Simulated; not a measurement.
**Relaxing ruthenium (dhcp)**

All numbers below come from DFT, PBE, plane waves (420 eV) with PAW, scalar-relativistic.

k-point mesh 13×13×4, Fermi-Dirac smearing 0.05 eV, starting moments 1.00 ×4 μB. Cell and atoms relax.

Starting structure:

```xyz
4
Lattice="2.6763 0.0000 0.0000 -1.3382 2.3177 0.0000 0.0000 0.0000 8.7408" Properties=species:S:1:pos:R:3 pbc="T T T"
Ru    0.0000    0.0000    0.0000
Ru    0.0000    0.0000    4.3704
Ru    0.0000    1.5452    2.1852
Ru    1.3382    0.7726    6.5556
```

Q: The pressure at the start is 6.3 GPa. By how much does the volume change?

A: From 13.55 to 13.82 Å³ per atom, 2.0 %. The final cell has a = 2.710 Å, c = 8.696 Å (c/a = 3.209).

Q: How much energy does the relaxation gain?

A: 9.1 meV per atom.

Path of the relaxation (the plane waves are chosen anew near the end, which can shift the energy a little):

```csv
step,E − E(final) (meV/atom),V (Å³/atom),P (GPa),max force (eV/Å)
0,9.09,13.555,6.31,0.000
1,7.38,14.114,-5.93,0.000
2,0.15,13.844,-0.44,0.000
3,0.11,13.824,0.00,0.000
4,0.00,13.824,-0.01,0.000
```

Q: Which magnetic state does it end in?

A: non-magnetic.

Cost: a run of the PBE relaxation behind this (4 atoms in its input) took 43 s on 2 threads of Arm Neoverse V1, with a peak memory of 0.46 GiB. The command was `dft run input.yaml --threads 2 --pin off --max-ram 6144MiB --backend cpu --events-out ev --progress --plain --runs-dir out`. The host was shared, and the program was a development build.
